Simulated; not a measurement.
# One input, then a changed one: BiSe

First run: DFT, PBE, all-electron LAPW, non-relativistic.

Command: `dft run input.yaml --threads 1 --pin off --max-ram 2048MiB --backend cpu --events-out ev --progress --plain --runs-dir out` It took 54 s on 1 thread of Arm Neoverse N1 (shared host), peak memory 0.33 GiB.

```yaml
crystal:
  lattice:
    - [0.0, 3.0842802451, 3.0842802451]
    - [3.0842802451, 0.0, 3.0842802451]
    - [3.0842802451, 3.0842802451, 0.0]
  atoms:
    - { symbol: Bi, position: [0.0, 0.0, 0.0] }
    - { symbol: Se, position: [0.5, 0.5, 0.5] }
kpoints:
  mp_grid: { grid: [8, 8, 8] }
scf:
  occupations: { method: fermi_dirac, width: 0.02 }
hamiltonian:
  xc: pbe
  pseudopotentials:
    kind: all_electron
    lapw: { basis_error: 0.0005 }
    relativity: none
output:
  forces: true
  stress: true
  eigenvalues: true
relax:
  f_tol: 0.005
  max_steps: 20
  cell: {}
```

The cell comes from a relaxation on PAW files under the same functional, begun from a database entry that needn't be the ground state.

This run: no relativity, cell and atoms relaxed.

It converges in 21 SCF iterations over all geometries at a pressure of -0.03 GPa, ending at 30.39 Å³/atom.

The input is then changed:

```diff
   cell: {}
+accuracy: medium
```

What does the second run give?

It converges in 21 SCF iterations over all geometries at a pressure of -0.03 GPa, ending at 30.39 Å³/atom, free energy 0.0 meV/atom against the first run's.
